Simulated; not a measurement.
# HfO2 (Fm-3m) under biaxial strain in the (111) plane

Wanted: the shifts of the zone-centre modes of HfO2 (Fm-3m) with strain.

Program: an electronic-structure code. Level of theory: DFT LDA, scalar-relativistic, plane waves, PAW; PAW set soft_1. Results are calculated unless marked as measured.

### 1. Set-up

Symmetry: Fm-3m, No. 225, cubic system. Conventional cell: a = 5.115 Å, b = 5.115 Å, c = 5.115 Å, α = 90.00°, β = 90.00°, γ = 90.00°. Nearest to O lie 4 Hf at 2.21 Å. Nearest to Hf lie 8 O at 2.21 Å. Farther neighbours and most contacts between anions are not listed.

Coordinates:

```cif
data_structure
_symmetry_space_group_name_H-M 'P 1'
_symmetry_Int_Tables_number 1
_cell_length_a 3.6169
_cell_length_b 3.6169
_cell_length_c 3.6169
_cell_angle_alpha 60.000
_cell_angle_beta 60.000
_cell_angle_gamma 60.000
_cell_volume 33.46
loop_
_atom_site_label
_atom_site_type_symbol
_atom_site_fract_x
_atom_site_fract_y
_atom_site_fract_z
_atom_site_occupancy
O1 O 0.25000 0.25000 0.25000 1
O2 O 0.75000 0.75000 0.75000 1
Hf3 Hf 0.00000 0.00000 0.00000 1
```

### 2. A rough relaxation first

The start is far from rest, so a relaxation with loose tolerances brings it close first.

Contents of input.yaml:

```yaml
crystal:
  lattice:
    - [0.0, 2.5575, 2.5575]
    - [2.5575, 0.0, 2.5575]
    - [2.5575, 2.5575, 0.0]
  atoms:
    - { symbol: O, position: [0.25, 0.25, 0.25] }
    - { symbol: O, position: [0.75, 0.75, 0.75] }
    - { symbol: Hf, position: [0.0, 0.0, 0.0] }
kpoints:
  mp_grid: { grid: [6, 6, 6] }
hamiltonian:
  xc: lda
  pseudopotentials: { kind: paw, paw: { folder: soft_1 }, xc_functional: pbe }
scf:
  occupations: { method: gaussian, width: 0.1 }
output:
  forces: true
  stress: true
  eigenvalues: true
relax:
  adjacent_minimum: "off"
  f_tol: 0.05
  max_steps: 80
  cell: { stress_tol: 0.5 }
```

Started as:

```bash
$ dft run input.yaml --threads 8 --pin off --max-ram 20480MiB --backend cpu --events-out ev --progress --plain --runs-dir out
```

Numbers of over 12 decimals in the logs are rounded to 6 here.

Log:

```text
The last accepted step is kept in <dir> (removed where the run ends without a failure and the disk answers)
Engine: dft, aarch64-unknown-linux-gnu
Pseudopotentials: kind: paw
Pseudopotential: O, paw, valence charge 6, recommended cutoff 420 eV (normal), soft_1/O.paw
Pseudopotential: Hf, paw, valence charge 26, recommended cutoff 420 eV (normal), soft_1/Hf.paw
Functional definition: SPW92
[...]
F+E_penalty+E_count = -16593.62036798 eV   max|allowed force component| = 1.523e-17 eV/Å   (the final SCF, on the basis selected at the relaxed cell)
  cell:  # Å, volume = 31.3312 Å³
    - [0, 2.502162, 2.502162]
    - [2.502162, 0, 2.502162]
    - [2.502162, 2.502162, 0]
  atoms:
    - { symbol: O, position: [0.25, 0.25, 0.25] }
    - { symbol: O, position: [0.750000, 0.75, 0.750000] }
    - { symbol: Hf, position: [0, 0, 0] }
[key lines of the parts left out:]
SCF converged after 5 iterations
Free energy (F): -16593.620368 eV
Fermi energy:    17.022478 eV
P = ⅓ Tr σ = -0.4324 GPa (-4.324 kbar)
```

Elapsed: 2.2 s, on 8 threads of Arm Neoverse N1, shared host; peak memory 0.32 GiB.

Step by step:

| step | energy less that of the first step (eV) | largest force component (eV/Å) | pressure (GPa) | volume (Å³) |
| --- | --- | --- | --- | --- |
| 1 | 0.0000 | 0.0000 | -16.46 | 33.46 |
| 2 | -0.1203 | 0.0000 | 5.06 | 30.80 |
| 3 | -0.1255 | 0.0000 | -0.50 | 31.38 |
| 4 | -0.1258 | 0.0000 | -0.01 | 31.33 |
| 5* | -0.1185 | 0.0000 | -0.43 | 31.33 |

Relaxation steps marked * repeat the geometry before them on a plane-wave basis chosen anew for their cell, so energy and pressure can jump there.

The run keeps the 48 symmetry operations that it works with, so distortions that break them were not tested.

| conventional cell, symmetrised | before | after | change |
| --- | --- | --- | --- |
| a (Å) | 5.115 | 5.004 | -2.2 % |
| b (Å) | 5.115 | 5.004 | -2.2 % |
| c (Å) | 5.115 | 5.004 | -2.2 % |
| volume (Å³/atom) | 11.15 | 10.44 | -6.4 % |

Final coordinates:

```xyz
3
Lattice="0.0000 2.5022 2.5022 2.5022 0.0000 2.5022 2.5022 2.5022 0.0000" Properties=species:S:1:pos:R:3 pbc="T T T"
O     1.2511    1.2511    1.2511
O     3.7532    3.7532    3.7532
Hf    0.0000    0.0000    0.0000
```

A gap read on the k-mesh alone can miss the band edges.

Numbers from this step:

* pressure: -0.4324 GPa
* gap on the k-mesh: 3.658 eV
* volume per atom: 10.44 Å³

In this step the volume went from 11.15 to 10.44 Å³/atom.

### 3. Relaxation

The cell and atoms are relaxed, since residual forces and stress would shift the frequencies.

Contents of input.yaml:

```yaml
crystal:
  lattice:
    - [0.0, 2.5021624955, 2.5021624955]
    - [2.5021624955, 0.0, 2.5021624955]
    - [2.5021624955, 2.5021624955, 0.0]
  atoms:
    - { symbol: O, position: [0.25, 0.25, 0.25] }
    - { symbol: O, position: [0.75, 0.75, 0.75] }
    - { symbol: Hf, position: [0.0, 0.0, 0.0] }
kpoints:
  mp_grid: { grid: [8, 8, 8] }
hamiltonian:
  xc: lda
  pseudopotentials: { kind: paw, paw: { folder: soft_1 }, xc_functional: pbe }
scf:
  occupations: { method: gaussian, width: 0.02 }
output:
  forces: true
  stress: true
  eigenvalues: true
  write_density: true
  write_potential: true
  elf: true
  volumetric_format: npy
relax:
  adjacent_minimum: "off"
  f_tol: 0.005
  max_steps: 80
  cell: { stress_tol: 0.05 }
```

Log:

```text
[...]
Crystal: 3 atoms, lattice volume = 31.331 Å³
Basis set: ecut = 420 eV, 609 PW (Γ)
Bands: 23, of which v1, the nominal top of the filled ones, is band 19 counted from 1 (18 counted from 0)
Symmetry: 48 space group operations
[...]
k-points: 29 of 512
[...]
SCF iter   1: F=—  HF=-16594.311456 eV  |F-HF|=—  |Δ(HF+E_count)|=         —  Δρ=9.06e-2  dr2=1.96e0  ethr=3.10e-3  ⟨swp⟩=4.9  Hψ=2561  notcnv=0
[...]
SCF iter   8: F=-16593.620221 eV  HF=-16593.620221 eV  |F-HF|=1.78e-9  |Δ(HF+E_count)|=   3.10e-9  Δρ=2.74e-6  dr2=1.26e-9  ethr=1.29e-10  ⟨swp⟩=6.1  Hψ=4480  notcnv=0
SCF 1 converged in 8 iterations: F = -16593.620221 eV  dr2 = 1.26e-9
[...]
relax step   1: F+E_penalty+E_count = -16593.62022112 eV  Δ(F+E_penalty+E_count) = +0.000e0 eV  max|allowed force component| = 1.542e-18 eV/Å  Δτ_max = 0.0000 Å  P = -0.437 GPa  Ω = 31.331 Å³  (8 SCF iters, dr2 threshold 1.00e-7 eV, accepted)
Crystal: 3 atoms, lattice volume = 31.277 Å³
[...]
SCF iter   4: F=-16593.620564 eV  HF=-16593.620564 eV  |F-HF|=2.90e-8  |Δ(HF+E_count)|=   2.03e-7  Δρ=9.70e-6  dr2=2.50e-8  ethr=7.89e-10  ⟨swp⟩=9.7  Hψ=5173  notcnv=0
SCF 2 converged in 4 iterations: F = -16593.620564 eV  dr2 = 2.50e-8
relax step   2: F+E_penalty+E_count = -16593.62056423 eV  Δ(F+E_penalty+E_count) = -3.431e-4 eV  max|allowed force component| = 1.426e-17 eV/Å  Δτ_max = 0.0000 Å  P = +0.067 GPa  Ω = 31.277 Å³  energy of the carried Pulay correction = +2.803e-4 eV  (4 SCF iters, dr2 threshold 3.00e-7 eV, accepted)
Crystal: 3 atoms, lattice volume = 31.284 Å³
[...]
SCF iter   3: F=-16593.620528 eV  HF=-16593.620528 eV  |F-HF|=7.93e-9  |Δ(HF+E_count)|=   1.85e-8  Δρ=6.27e-6  dr2=8.29e-9  ethr=2.98e-11  ⟨swp⟩=6.8  Hψ=4701  notcnv=0
SCF 3 converged in 3 iterations: F = -16593.620528 eV  dr2 = 8.29e-9
relax step   3: F+E_penalty+E_count = -16593.62052839 eV  Δ(F+E_penalty+E_count) = +3.584e-5 eV  max|allowed force component| = 1.253e-17 eV/Å  Δτ_max = 0.0000 Å  P = +0.001 GPa  Ω = 31.284 Å³  energy of the carried Pulay correction = +2.429e-4 eV  (3 SCF iters, dr2 threshold 1.13e-8 eV, accepted)
[...]
SCF iter   5: F=-16593.620049 eV  HF=-16593.620049 eV  |F-HF|=7.28e-12  |Δ(HF+E_count)|=  2.18e-11  Δρ=7.44e-7  dr2=2.97e-11  ethr=1.00e-12  ⟨swp⟩=5.5  Hψ=4227  notcnv=0
SCF 4 converged in 5 iterations: F = -16593.620049 eV  dr2 = 2.97e-11
relax step   4: F+E_penalty+E_count = -16593.62004869 eV  Δ(F+E_penalty+E_count) = +4.797e-4 eV  max|allowed force component| = 1.156e-17 eV/Å  Δτ_max = 0.0000 Å  P = -0.013 GPa  Ω = 31.284 Å³  stress off target by 1.26e-2 GPa  SCF on the basis re-selected at this cell (its energy is not comparable with the rows above)  (5 SCF iters)
[...]
SCF converged after 5 iterations
Free energy (F): -16593.620049 eV
[...]
Internal energy: -16593.620049 eV  (E = F + TS)
E sigma→0 (E₀):  -16593.620049 eV
Fermi energy:    17.054184 eV
[...]
--- Stress (GPa, compression-positive) ---
       -0.012582       0.000000      -0.000000
        0.000000      -0.012582      -0.000000
       -0.000000      -0.000000      -0.012582
  P = ⅓ Tr σ = -0.0126 GPa (-0.126 kbar)
--- Band table (eV; the first three rows and the last of 29) ---
  k-point 0: bands = [... 15 lower, 9.4984, 14.5752, 14.5752, 14.5752, 18.9876, 18.9876, 21.1473, 26.0852]
  k-point 1: bands = [... 15 lower, 9.9824, 14.1077, 14.2593, 14.2593, 19.3134, 19.3134, 21.7484, 25.3051]
  k-point 2: bands = [... 15 lower, 11.0670, 13.1678, 13.7055, 13.7055, 19.7901, 19.7901, 22.3344, 24.7311]
  k-point 28: bands = [... 15 lower, 12.5098, 12.5098, 13.6786, 14.9985, 20.0072, 20.3672, 22.5849, 22.5849]
--- Relaxed structure (3 steps of the walk, 3 accepted, 1 SCFs on fresh bases) ---
[...]
cell:  # Å, volume = 31.2840 Å³
    - [0, 2.500908, 2.500908]
    - [2.500908, 0, 2.500908]
    - [2.500908, 2.500908, 0]
  atoms:
    - { symbol: O, position: [0.25, 0.25, 0.25] }
    - { symbol: O, position: [0.75, 0.75, 0.75] }
    - { symbol: Hf, position: [0, 0, 0] }
```

Run time: 2.4 s. Hardware: 8 threads; peak memory 0.34 GiB.

Little changed from the start: no atom moved by 0.005 Å and no cell edge by 0.1 %.

This step gave:

```yaml
pressure: -0.01258 GPa
gap_on_the_k_mesh: 3.661 eV
volume_per_atom: 10.43 Å³
```

Electrostatic potential energy in the ac plane of a cell with a along [110], b along [-110] and c along [001] of the cube at fractional y = 0.000, with atoms of O and Hf within 0.2 Å of it. With pseudopotentials it is smooth inside the atoms' cores, unlike the true potential.

Ten even steps from '0' (-27 eV) to '9' (20 eV), each cell a mean:
```
32479986233247998623
23686577422368657742
56851038765685103876
89950028988995002898
99973259999997325999
99998899999999889999
99999999999999999999
99999999999999999999
99996589999999658999
99961038999996103899
78850027877885002787
35773257643577325764
22588886322258888632
42379985234237998523
```
Columns run along a (7.1 Å; values clipped at the 3rd and 97th percentile), rows up along c (5.0 Å), edges of the conventional cell, whose origin can differ from the input's. Atoms in or near the plane, at fractional coordinates: O at (0.25, 0.25), O at (0.75, 0.25), O at (0.25, 0.75), O at (0.75, 0.75), Hf at (0.00, 0.00), Hf at (0.50, 0.00).

ELF in the ac plane of a cell with a along [110], b along [-110] and c along [001] of the cube at fractional y = 0.000, with atoms of O and Hf within 0.2 Å of it. It is the smooth field of the valence electrons, not physical close to the nuclei.

Ten even steps from '0' (0.02) to '9' (0.85), each cell a mean:
```
99523433799952343379
86358874478635887447
21388786222138878622
01596587200159658720
01588897200158889720
00257764100025776410
00011211000001121100
00124432000012443200
00378885200037888520
01598787300159878730
01586587200158658720
53378895245337889524
98446752699844675269
99511113899951111389
```
Columns run along a (7.1 Å), rows up along c (5.0 Å), edges of the conventional cell, whose origin can differ from the input's. Atoms in or near the plane, at fractional coordinates: O at (0.25, 0.25), O at (0.75, 0.25), O at (0.25, 0.75), O at (0.75, 0.75), Hf at (0.00, 0.00), Hf at (0.50, 0.00).

Valence density in the ac plane of a cell with a along [110], b along [-110] and c along [001] of the cube at fractional y = 0.000, with atoms of O and Hf within 0.2 Å of it. It is the smooth field of the valence electrons, not physical close to the nuclei.

Values in e/Å³, 8 rows by 16 columns, each cell a mean:
```
20  5  1  1  1  1  2 14 20  5  1  1  1  1  2 14
 1  0  1  4  6  2  0  1  1  0  1  4  6  2  0  1
 0  0  1  3  4  1  0  0  0  0  1  3  4  1  0  0
 0  0  0  0  0  0  0  0  0  0  0  0  0  0  0  0
 0  0  0  1  1  0  0  0  0  0  0  1  1  0  0  0
 0  0  1  4  6  2  0  0  0  0  1  4  6  2  0  0
 2  1  1  3  4  1  1  1  2  1  1  3  4  1  1  1
32  7  1  0  0  0  3 21 32  7  1  0  0  0  3 21
```
Columns run along a (7.1 Å), rows up along c (5.0 Å), edges of the conventional cell, whose origin can differ from the input's. Atoms in or near the plane, at fractional coordinates: O at (0.25, 0.25), O at (0.75, 0.25), O at (0.25, 0.75), O at (0.75, 0.75), Hf at (0.00, 0.00), Hf at (0.50, 0.00).

In this step the volume went from 10.44 to 10.43 Å³/atom.

### 4. Tight relaxation

Phonons need small forces and stress, so the relaxation is finished with tight tolerances on 8×8×8 k points.

input.yaml, the sections that differ from step 3:

```yaml
crystal:
  lattice:
    - [0.0, 2.5009076383, 2.5009076383]
    - [2.5009076383, 0.0, 2.5009076383]
    - [2.5009076383, 2.5009076383, 0.0]
  atoms:
    - { symbol: O, position: [0.25, 0.25, 0.25] }
    - { symbol: O, position: [0.75, 0.75, 0.75] }
    - { symbol: Hf, position: [0.0, 0.0, 0.0] }
scf:
  occupations: { method: fixed }
output:
  forces: true
  stress: true
  eigenvalues: true
relax:
  adjacent_minimum: "off"
  f_tol: 0.001
  max_steps: 60
  cell: { stress_tol: 0.01 }
# kpoints, hamiltonian: as in step 3
```

Log:

```text
[...]
Crystal: 3 atoms, lattice volume = 31.284 Å³
Basis set: ecut = 420 eV, 609 PW (Γ)
Bands: 23, of which v1, the nominal top of the filled ones, is band 19 counted from 1 (18 counted from 0)
Symmetry: 48 space group operations
[...]
k-points: 29 of 512
[...]
k-point 28: bands = [... 15 lower, 12.5106, 12.5106, 13.6795, 14.9995, 20.0084, 20.3684, 22.5864, 22.5864]
--- Relaxed structure (2 steps of the walk, 2 accepted, 1 SCFs on fresh bases) ---
[...]
cell:  # Å, volume = 31.2825 Å³
    - [0, 2.500866, 2.500866]
    - [2.500866, 0, 2.500866]
    - [2.500866, 2.500866, 0]
  atoms:
    - { symbol: O, position: [0.25, 0.25, 0.25] }
    - { symbol: O, position: [0.75, 0.75, 0.75] }
    - { symbol: Hf, position: [0, 0, 0] }
[key lines of the parts left out:]
SCF converged after 4 iterations
Free energy (F): -16593.620057 eV
Fermi energy:    15.224508 eV
P = ⅓ Tr σ = 0.0014 GPa (0.014 kbar)
```

Run time: 1.7 s. Hardware: 8 threads; peak memory 0.33 GiB; 7.7 s of CPU time.

Little changed from the start: no atom moved by 0.005 Å and no cell edge by 0.1 %.

Numbers from this step:

| Property | Result |
| --- | --- |
| pressure | 0.001431 GPa |

The forces vanish by symmetry and the pressure is 0.001 GPa, within the tolerances set. The cell now holds 10.43 Å³/atom.

(Part 1 of 3 ends here.)

[Logs are printed without paths, hosts, clocks, repeated set-up lines and the standing remarks that a program may print on its own settings, such as how far it seeks lower states.]

[Hosts, paths, dates, database ids (printed as entryN), source tags and the programs' standing remarks are cut or masked in the printed files.]
